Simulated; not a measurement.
Method: DFT PBE, scalar-relativistic, plane waves, PAW. Cutoff 420 eV, Γ-centred meshes of about 0.25 Å⁻¹ or finer for metals and 0.3 Å⁻¹ for insulators (2π included), Gaussian smearing. No spin polarisation.

Relaxed forms of BeTe4:

Cell 1.

Space group R3:H (No. 146). a = 7.042 Å, b = 7.042 Å, c = 14.858 Å, α = 90.00°, β = 90.00°, γ = 120.00°
| atom | site | symmetry | x | y | z |
| --- | --- | --- | --- | --- | --- |
| Be | 3a | 3. | 0.3333 | 0.6667 | 0.7757 |
| Te | 9b | 1 | 0.6590 | 0.9715 | 0.0835 |
| Te | 3a | 3. | 0.3333 | 0.6667 | 0.4986 |

Cell 2.

Space group C2 (No. 5). a = 6.671 Å, b = 5.156 Å, c = 9.039 Å, α = 90.00°, β = 104.45°, γ = 90.00°
```
atom  site  symmetry       x       y       z
  Be    2a         2  0.0000  0.0268  0.0000
  Te    4c         1  0.7329  0.7209  0.8515
  Te    4c         1  0.1882  0.6077  0.6034
```

Task: How do gap and energy differ between these forms?

Result: Gaps on the mesh: 0.58 eV for cell 1, none for cell 2. Lowest in energy is cell 2; cell 1 lies 66 meV/atom higher. The widest gap doesn't belong to the lowest form. Counting Te atoms around Be (those within 1.25 times the shortest such distance or 1.15 times the sum of covalent radii): cell 1 (R3, 42.5 Å³/atom) has Be 3 and Te–Te units of three or more atoms (shortest 2.80 Å); cell 2 (C2, 30.1 Å³/atom) has Be 4 and Te–Te units of three or more atoms (shortest 2.73 Å).

Gaps are read on each cell's k mesh and can be smaller between its points; Kohn–Sham gaps at this level usually fall short of measured ones, and a small gap can close altogether. Even the lowest cell shown lies +0.06 eV/atom against the elements' standard structures at this level. Weakly bound directions are ill-defined at this level, which has no dispersion term (R3), and this can change margins and order among such cells. Spin–orbit coupling, which can matter for Te, is left out. The zero gap of C2 may come from the functional, which often closes small gaps, or the cell may be a true semimetal. Cells relaxed within their symmetry can be saddle points. Some types were kept out of the candidates beforehand, so the set may lack a known form.

The denser C2 form is lower in energy but has no gap on the mesh, while the more open R3 form keeps one of 0.58 eV. Fourfold Be suits the small, electron-poor cation, whose valence orbitals are all used in tetrahedral bonding, whereas threefold Be leaves one largely empty. This probably favours C2, though Te–Te bonding and packing change as well, so the 66 meV/atom cannot be assigned to Be alone.

Both forms can be counted as Be²⁺ with a Te₄²⁻ unit, so the missing gap need not mean an electron count that fails to balance. More likely, closer Te contacts broaden the lone-pair and Te–Te antibonding bands until they overlap. The large volume of R3 may reflect its stacking of weakly bound layers or the missing dispersion attraction, which would probably favour the denser C2 further.

Since BeTe is a well-known stable compound, decomposition into BeTe and Te should be more favourable still than decomposition into the elements. The energy order therefore ranks two forms without showing that either could be made.

Of two of the runs behind this (PBE cell relaxation; inputs of 5 atoms), the shorter took 63 s of wall time and the longer 9 min, on one thread of Intel Xeon at 2.7 GHz. Launch command: `dft run input.yaml --threads 1 --pin off --max-ram 2560MiB --backend cpu --events-out ev --progress --plain --runs-dir out`. The hosts were shared with other jobs. The program was a development build.
